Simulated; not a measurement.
## Be started in the widest void in zincblende GaP, 65 atoms, charge +2

A calculation with the program (PAW, plane waves); the settings stand in the input.

The input as it was run:

```yaml
crystal:
  lattice:
    - [10.876976, 0.000000, 0.000000]
    - [0.000000, 10.876976, 0.000000]
    - [0.000000, 0.000000, 10.876976]
  atoms:
    - { symbol: Ga, position: [0.997679, 0.000881, 0.997985] }
    - { symbol: Ga, position: [0.997562, 0.001436, 0.497717] }
    - { symbol: Ga, position: [0.997806, 0.502446, 0.998086] }
    - { symbol: Ga, position: [0.998187, 0.501800, 0.498205] }
    - { symbol: Ga, position: [0.497405, 0.001435, 0.997847] }
    - { symbol: Ga, position: [0.497278, 0.993843, 0.497591] }
    - { symbol: Ga, position: [0.497905, 0.501799, 0.998486] }
    - { symbol: Ga, position: [0.497762, 0.510226, 0.498078] }
    - { symbol: Ga, position: [0.247371, 0.251475, 0.997830] }
    - { symbol: Ga, position: [0.239819, 0.251325, 0.497597] }
    - { symbol: Ga, position: [0.246820, 0.751742, 0.997984] }
    - { symbol: Ga, position: [0.247373, 0.751626, 0.497707] }
    - { symbol: Ga, position: [0.747767, 0.251957, 0.998494] }
    - { symbol: Ga, position: [0.756163, 0.251833, 0.498056] }
    - { symbol: Ga, position: [0.748360, 0.751890, 0.998077] }
    - { symbol: Ga, position: [0.747764, 0.752229, 0.498205] }
    - { symbol: Ga, position: [0.244939, 0.999029, 0.245224] }
    - { symbol: Ga, position: [0.246968, 0.001008, 0.748212] }
    - { symbol: Ga, position: [0.246965, 0.501964, 0.247250] }
    - { symbol: Ga, position: [0.245245, 0.505640, 0.751822] }
    - { symbol: Ga, position: [0.747929, 0.001011, 0.247256] }
    - { symbol: Ga, position: [0.751545, 0.999326, 0.751830] }
    - { symbol: Ga, position: [0.751526, 0.505630, 0.245529] }
    - { symbol: Ga, position: [0.748653, 0.502685, 0.748937] }
    - { symbol: Ga, position: [0.997538, 0.251468, 0.247689] }
    - { symbol: Ga, position: [0.998199, 0.251951, 0.748085] }
    - { symbol: Ga, position: [0.997689, 0.751750, 0.247148] }
    - { symbol: Ga, position: [0.997783, 0.751872, 0.748690] }
    - { symbol: Ga, position: [0.497288, 0.251324, 0.240133] }
    - { symbol: Ga, position: [0.497741, 0.251829, 0.756483] }
    - { symbol: Ga, position: [0.497391, 0.751614, 0.247692] }
    - { symbol: Ga, position: [0.497905, 0.752231, 0.748082] }
    - { symbol: P, position: [0.122373, 0.127367, 0.122664] }
    - { symbol: P, position: [0.121398, 0.125174, 0.623905] }
    - { symbol: P, position: [0.122508, 0.626696, 0.122823] }
    - { symbol: P, position: [0.122771, 0.626728, 0.622376] }
    - { symbol: P, position: [0.623586, 0.125165, 0.121692] }
    - { symbol: P, position: [0.619728, 0.128667, 0.620055] }
    - { symbol: P, position: [0.622070, 0.626734, 0.123068] }
    - { symbol: P, position: [0.624252, 0.627804, 0.624560] }
    - { symbol: P, position: [0.371124, 0.377619, 0.121695] }
    - { symbol: P, position: [0.374595, 0.373806, 0.620067] }
    - { symbol: P, position: [0.373288, 0.876441, 0.122676] }
    - { symbol: P, position: [0.371132, 0.875436, 0.623904] }
    - { symbol: P, position: [0.872657, 0.376165, 0.123084] }
    - { symbol: P, position: [0.873769, 0.378278, 0.624555] }
    - { symbol: P, position: [0.872635, 0.876565, 0.122814] }
    - { symbol: P, position: [0.872649, 0.876846, 0.622389] }
    - { symbol: P, position: [0.375068, 0.129106, 0.375386] }
    - { symbol: P, position: [0.371014, 0.125070, 0.873702] }
    - { symbol: P, position: [0.371003, 0.627456, 0.371330] }
    - { symbol: P, position: [0.374222, 0.627164, 0.873428] }
    - { symbol: P, position: [0.873411, 0.125067, 0.371338] }
    - { symbol: P, position: [0.873115, 0.128270, 0.873419] }
    - { symbol: P, position: [0.873120, 0.627157, 0.374522] }
    - { symbol: P, position: [0.872983, 0.627063, 0.873301] }
    - { symbol: P, position: [0.121402, 0.377634, 0.371424] }
    - { symbol: P, position: [0.122804, 0.376163, 0.872930] }
    - { symbol: P, position: [0.122394, 0.876454, 0.373594] }
    - { symbol: P, position: [0.122511, 0.876579, 0.872934] }
    - { symbol: P, position: [0.619738, 0.373807, 0.374913] }
    - { symbol: P, position: [0.624257, 0.378292, 0.874061] }
    - { symbol: P, position: [0.623596, 0.875441, 0.371424] }
    - { symbol: P, position: [0.622080, 0.876867, 0.872929] }
    - { symbol: Be, position: [0.501414, 0.255427, 0.501682] }
  symmetry: { detect: false }
kpoints:
  mp_grid: { grid: [1, 1, 1], shift: [0.25, 0.25, 0.25] }
hamiltonian:
  xc: pbesol
total_charge: 2
scf:
  occupations: { method: fermi_dirac, width: 0.01 }
neb:
  images: 5
  f_tol: 0.06
  max_iterations: 90
  relax_end_points: true
  final_atoms:
    - { symbol: Ga, position: [0.997679, 0.000881, 0.997985] }
    - { symbol: Ga, position: [0.997562, 0.001436, 0.497717] }
    - { symbol: Ga, position: [0.997806, 0.502446, 0.998086] }
    - { symbol: Ga, position: [0.998187, 0.501800, 0.498205] }
    - { symbol: Ga, position: [0.497405, 0.001435, 0.997847] }
    - { symbol: Ga, position: [0.497278, 0.993843, 0.497591] }
    - { symbol: Ga, position: [0.497905, 0.501799, 0.998486] }
    - { symbol: Ga, position: [0.497762, 0.510226, 0.498078] }
    - { symbol: Ga, position: [0.247371, 0.251475, 0.997830] }
    - { symbol: Ga, position: [0.239819, 0.251325, 0.497597] }
    - { symbol: Ga, position: [0.246820, 0.751742, 0.997984] }
    - { symbol: Ga, position: [0.247373, 0.751626, 0.497707] }
    - { symbol: Ga, position: [0.747767, 0.251957, 0.998494] }
    - { symbol: Ga, position: [0.756163, 0.251833, 0.498056] }
    - { symbol: Ga, position: [0.748360, 0.751890, 0.998077] }
    - { symbol: Ga, position: [0.747764, 0.752229, 0.498205] }
    - { symbol: Ga, position: [0.244939, 0.999029, 0.245224] }
    - { symbol: Ga, position: [0.246968, 0.001008, 0.748212] }
    - { symbol: Ga, position: [0.246965, 0.501964, 0.247250] }
    - { symbol: Ga, position: [0.245245, 0.505640, 0.751822] }
    - { symbol: Ga, position: [0.747929, 0.001011, 0.247256] }
    - { symbol: Ga, position: [0.751545, 0.999326, 0.751830] }
    - { symbol: Ga, position: [0.751526, 0.505630, 0.245529] }
    - { symbol: Ga, position: [0.748653, 0.502685, 0.748937] }
    - { symbol: Ga, position: [0.997538, 0.251468, 0.247689] }
    - { symbol: Ga, position: [0.998199, 0.251951, 0.748085] }
    - { symbol: Ga, position: [0.997689, 0.751750, 0.247148] }
    - { symbol: Ga, position: [0.997783, 0.751872, 0.748690] }
    - { symbol: Ga, position: [0.497288, 0.251324, 0.240133] }
    - { symbol: Ga, position: [0.497741, 0.251829, 0.756483] }
    - { symbol: Ga, position: [0.497391, 0.751614, 0.247692] }
    - { symbol: Ga, position: [0.497905, 0.752231, 0.748082] }
    - { symbol: P, position: [0.122373, 0.127367, 0.122664] }
    - { symbol: P, position: [0.121398, 0.125174, 0.623905] }
    - { symbol: P, position: [0.122508, 0.626696, 0.122823] }
    - { symbol: P, position: [0.122771, 0.626728, 0.622376] }
    - { symbol: P, position: [0.623586, 0.125165, 0.121692] }
    - { symbol: P, position: [0.619728, 0.128667, 0.620055] }
    - { symbol: P, position: [0.622070, 0.626734, 0.123068] }
    - { symbol: P, position: [0.624252, 0.627804, 0.624560] }
    - { symbol: P, position: [0.371124, 0.377619, 0.121695] }
    - { symbol: P, position: [0.374595, 0.373806, 0.620067] }
    - { symbol: P, position: [0.373288, 0.876441, 0.122676] }
    - { symbol: P, position: [0.371132, 0.875436, 0.623904] }
    - { symbol: P, position: [0.872657, 0.376165, 0.123084] }
    - { symbol: P, position: [0.873769, 0.378278, 0.624555] }
    - { symbol: P, position: [0.872635, 0.876565, 0.122814] }
    - { symbol: P, position: [0.872649, 0.876846, 0.622389] }
    - { symbol: P, position: [0.375068, 0.129106, 0.375386] }
    - { symbol: P, position: [0.371014, 0.125070, 0.873702] }
    - { symbol: P, position: [0.371003, 0.627456, 0.371330] }
    - { symbol: P, position: [0.374222, 0.627164, 0.873428] }
    - { symbol: P, position: [0.873411, 0.125067, 0.371338] }
    - { symbol: P, position: [0.873115, 0.128270, 0.873419] }
    - { symbol: P, position: [0.873120, 0.627157, 0.374522] }
    - { symbol: P, position: [0.872983, 0.627063, 0.873301] }
    - { symbol: P, position: [0.121402, 0.377634, 0.371424] }
    - { symbol: P, position: [0.122804, 0.376163, 0.872930] }
    - { symbol: P, position: [0.122394, 0.876454, 0.373594] }
    - { symbol: P, position: [0.122511, 0.876579, 0.872934] }
    - { symbol: P, position: [0.619738, 0.373807, 0.374913] }
    - { symbol: P, position: [0.624257, 0.378292, 0.874061] }
    - { symbol: P, position: [0.623596, 0.875441, 0.371424] }
    - { symbol: P, position: [0.622080, 0.876867, 0.872929] }
    - { symbol: Be, position: [0.626414, 0.130427, 0.376682] }
```

Command:

```sh
dft run in.yaml --threads 8 --pin off --max-ram 118750MiB --runs-dir r --events-out ev --progress --plain --backend cuda --devices 0,
```

The output:

```
8     0.00056470    -0.00014836
  atom  36  P     -0.00049751    -0.00079762    -0.00001893
  atom  37  P      0.00088020    -0.00008361     0.00004059
  atom  38  P      0.00174133    -0.00170883     0.00096712
  atom  39  P     -0.00014347    -0.00115246     0.00084071
  atom  40  P      0.00051041    -0.00136906    -0.00035779
  atom  41  P     -0.00002404     0.00039752     0.00075949
  atom  42  P      0.00018947     0.00022199    -0.00050579
  atom  43  P      0.00018512    -0.00066427    -0.00051780
  atom  44  P     -0.00066092     0.00033326    -0.00030132
  atom  45  P     -0.00119681    -0.00054501    -0.00041599
  atom  46  P     -0.00241671     0.00111504     0.00049124
  atom  47  P      0.00024497    -0.00004996     0.00012116
  atom  48  P     -0.00096800    -0.00047272    -0.00035538
  atom  49  P     -0.00149727    -0.00141504    -0.00172467
  atom  50  P     -0.00009197    -0.00065411    -0.00009357
  atom  51  P      0.00067658    -0.00051663    -0.00088256
  atom  52  P      0.00028809    -0.00053893    -0.00071994
  atom  53  P     -0.00056374    -0.00021186    -0.00131153
  atom  54  P     -0.00184054     0.00089263    -0.00022047
  atom  55  P     -0.00208100    -0.00011215     0.00065879
  atom  56  P      0.00016603     0.00023659     0.00020926
  atom  57  P      0.00063053    -0.00011996    -0.00065479
  atom  58  P     -0.00070900     0.00019124    -0.00048169
  atom  59  P     -0.00081484     0.00113636    -0.00020338
  atom  60  P     -0.00041623    -0.00032771     0.00071839
  atom  61  P      0.00212725     0.00206955    -0.00258298
  atom  62  P      0.00039350     0.00006375    -0.00188810
  atom  63  P      0.00049836    -0.00023954    -0.00061781
  atom  64  P      0.00023428     0.00053645    -0.00067053
  atom  65  Be    -0.00210056     0.00169201     0.00156578
  max |Σ_I F_I| component: 5.34e-5 eV/Å
End of that report.
Error: Image 6 of the NEB, an end point, was to be relaxed (`neb.relax_end_points`), and it is not shown to lie in another minimum than the other end point. Relax both end points, each by itself: where they come to one geometry there is no path between them; else run the band between what they come to
```

No converged result was reached.

Cost: the PBEsol path search behind this (65 atoms in its input) lasted 19 s of wall time on one NVIDIA GB300 GPU, with 8 threads of Arm Neoverse V2. The host was shared, so the time is rough. The program was a development build.
